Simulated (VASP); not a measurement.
Input of a VASP 6.6.1 run:

INCAR

```
PREC = Normal
ENCUT = 520
EDIFF = 1E-4
ISMEAR = 0
SIGMA = 0.15
LREAL = F
LASPH = T
NELM = 60
ALGO = Fast
ISIF = 3
LWAVE = F
LCHARG = F
GGA = PE
IBRION = 2
NSW = 24
EDIFFG = -0.08
```

Contents of KPOINTS:

```
Automatic mesh
0
Gamma
  7 7 7
```

The input POSCAR:

```
GePt
1.0
    3.0085501900      0.0000000000      0.0000000000
    0.0000000000      3.0085501900      0.0000000000
    0.0000000000      0.0000000000      3.1647732800
Ge Pt
1 1
Direct
    0.0000000000      0.0000000000      0.0000000000
    0.5000000000      0.5000000000      0.5000000000
```

Potentials or basis: VASP PAW PBE potentials, release 64 (Ge_d, Pt).

Launch:

```bash
$ cat potpaw_PBE.64/Ge_d/POTCAR potpaw_PBE.64/Pt/POTCAR > POTCAR
$ mpirun -np 1 vasp_std > vasp.out
```

Task: Estimate the relaxed cell.

Result: a = 3.136 Å, b = 3.136 Å, c = 3.298 Å, α = 90.00°, β = 90.00°, γ = 90.00°.

Task: Estimate the relaxed volume.

Result: 16.21 Å³/atom.

Task: Estimate the space group after relaxing (to 0.05 Å).

Result: P4/mmm (No. 123).

Task: Predict the band gap on the k mesh.

Result: None (metal or under the smearing width).

Step by step:
```tsv
step	energy change (eV)	largest force (eV/Å)	pressure (GPa)	volume (Å³)
1	0.0000	0.0000	26.18	28.65
2	0.1408	0.0000	-17.66	39.48
3	-0.2800	0.0000	-2.27	32.96
4	-0.2805	0.0000	-1.46	32.55
5	-0.2719	0.0000	3.30	31.90
6	-0.2791	0.0000	0.69	32.35
7	-0.2798	0.0000	-0.08	32.43
```

Caveat: the relaxation stopped at a loose force limit of 0.08 eV/Å, so its end isn't a converged minimum. The run has no spin-orbit coupling, so splittings on Pt are missing.

Run time: the PBE cell relaxation behind this (2 atoms in its input) took 74 s on one MPI rank of AMD EPYC 7R43 (Zen 3). The host was shared with other jobs, which can slow a run.
